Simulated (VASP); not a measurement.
Runs of VASP 6.6.1 on BeAu. Symmetry: Fm-3m, No. 225, cubic system. The conventional cell has a = 4.855 Å, b = 4.855 Å, c = 4.855 Å, α = 90.00°, β = 90.00°, γ = 90.00°. Be (site symmetry m-3m) is surrounded by 6 Au at 2.43 Å. Au (site symmetry m-3m) has 6 Be at 2.43 Å as nearest neighbours. The cell was built by a generator and needn't be a form met in nature.

| task | level | U | cell | cutoff (eV) | smearing | LDAUTYPE | hund's J | atoms held fixed (from 0) | gap on the mesh (eV) | pressure (GPa) | relaxed volume (Å³/atom) |
| --- | --- | --- | --- | --- | --- | --- | --- | --- | --- | --- | --- |
| relaxation of cell and atoms | RPBE | - | relaxed | 600 | methfessel-paxton 0.2 eV | - | - | - | none | 0.0 | (a) |
| relaxation of the atoms | PBE+D4+U | Au d U = 5 eV, J = 1.0 eV | atoms relaxed | 520 | methfessel-paxton 0.2 eV | 2 | 1 | [0] | none | -5.0 | - |
| relaxation of cell and atoms | PBE | - | relaxed | 600 | methfessel-paxton 0.2 eV | - | - | - | none | 0.0 | 14.33 |
| single point | PBE | - | as given | 520 | fermi-dirac 0.05 eV | - | - | - | none | 0.1 | - |

Alike in all rows: potentials or basis VASP PAW PBE potentials, release 64 (Be, Au); no spin polarisation; k mesh 9 × 9 × 9.

Fill in the values left out.

(a) 14.68.

Caveats: the PAW data sets were made with another functional, which shifts forces and pressure a little (some runs); the relaxation stopped at its first step, so nothing moved (some runs); U without spin polarisation on a metal has little footing (some runs); pairwise dispersion overbinds metals, which lowers pressure and volume (some runs); the U is typed as a test and isn't derived for this compound (some runs).

A k mesh can miss the band edges, and the runs leave out spin-orbit coupling on Au.

A gap of «none» marks a metal or a gap under the smearing width.

Wall time of the runs with 2 atoms in the input: PBE+D4+U relaxation, 10 s; PBE single point, 14 s; PBE cell relaxation, 17 s; RPBE cell relaxation, 27 s. They ran on one MPI rank of Intel Xeon Platinum 8259CL (Skylake/Cascade Lake). Launch command: `mpirun -np 1 vasp_std > vasp.out`. This isn't a like-for-like benchmark. The hosts were shared with other jobs, which can slow a run.
